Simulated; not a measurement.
**Polymorphs of CdSe**

Level of theory: DFT PBE, scalar-relativistic, plane waves, PAW. Settings: cutoff 420 eV, Γ-centred meshes spaced at most about 0.3 Å⁻¹, and about 0.25 Å⁻¹ or finer for metals (2π included), Gaussian smearing. No spin polarisation.

Formation energies are uncorrected and refer to the elements' standard structures at the same level.

Temperature and zero-point effects are left out. Only the structures computed here compete, so a lower one can exist. The k mesh leaves some 4 meV/atom of noise in the energy of each metallic cell. Kohn–Sham gaps at this level usually fall short of measured ones. The zero gap of P6_422, Fm-3m, P6_3/mmc, Pmmm, P4_2/mmc and others may come from the functional, which often closes small gaps. The reference form of Se is held partly by dispersion forces, which this level lacks.

Invented guesses and database cells were relaxed alike, and ends that match in structure were merged. ΔE counts from the first row. Coordination counts Se atoms around Cd (those within 1.25 times the shortest such distance or 1.15 times the sum of covalent radii). The ends were matched against large subsets of the Crystallography Open Database and the Materials Project, so a missing match doesn't prove that a structure is unreported.

```csv
#,reached from,type and space group,atoms,Å³/atom,coordination,ΔE (meV/atom),gap on mesh (eV),in databases,checks
1,a Materials Project cell,"zinc blende, F-43m (No. 216)",2,29.7,Cd 4,0,0.49,Materials Project,no imaginary mode at Γ (other wave vectors untested)
2,a cell as deposited in COD,"wurtzite, P6_3mc (No. 186)",4,29.8,Cd 4,1,0.54,COD,-
3,"4-connected net, two elements alternating",Pm-3n (No. 223),12,36.8,Cd 4,73,0.65,no match,-
4,"4-connected net, two elements alternating",P6_422 (No. 181),6,26.4,Cd 4,108,0.00,no match,-
5,"4-connected net, two elements alternating",I-43m (No. 217),8,37.8,Cd 4,116,0.92,no match,-
6,a Materials Project cell,"rock salt, Fm-3m (No. 225)",2,23.6,Cd 6,148,0.00,Materials Project,-
7,CuSn type (P6_3/mmc),"nickel arsenide, P6_3/mmc (No. 194)",4,23.9,Cd 6,173,0.00,no match,-
8,"4-connected net, two elements alternating",Pmmm (No. 47),6,30.6,Cd 4,202,0.00,no match,-
9,ordered vacancies on the anion sites of fluorite,P4_2/mmc (No. 131),4,30.8,Cd 4,309,0.00,no match,-
10,random cell,"caesium chloride, Pm-3m (No. 221)",2,22.5,Cd 8,603,0.00,no match,-
11,random cell,P6/mmm (No. 191),2,23.2,Cd 2,735,0.00,no match,-
```

The first two are tied within the noise. The first: Space group F-43m (No. 216), cubic, a = 6.195 Å. Cd has 4 Se at 2.68 Å; Se is surrounded by 4 Cd at 2.68 Å. Its energy over the elements is −0.633 eV/atom. It lies below the elements, which doesn't yet make it stable against other compounds or structures. The Crystallography Open Database (COD) lists a cell that the form in P6_3mc (No. 186) matches; that form lies 1 meV/atom higher at this level, which the functional's error, temperature or pressure may reverse in nature.

```
Cd Se
1.0
     0.00000    3.09742    3.09742
     3.09742    0.00000    3.09742
     3.09742    3.09742    0.00000
Cd Se
1 1
Direct
  0.00000 0.00000 0.00000
  0.75000 0.75000 0.75000
```

The second: Space group P6_3mc (No. 186), hexagonal, a = 4.383 Å, c = 7.154 Å. Cd has 4 Se at 2.68–2.69 Å; around Se lie 4 Cd at 2.68–2.69 Å. Counting Se atoms around Cd, the first and the second both have Cd 4. Shaken at random and relaxed again, row 1 came back. Shaken at random and relaxed again, row 3 came back. Shaken at random and relaxed again, row 5 came back. Shaken at random and relaxed again, row 7 came back. Cells without such a test can be saddle points.
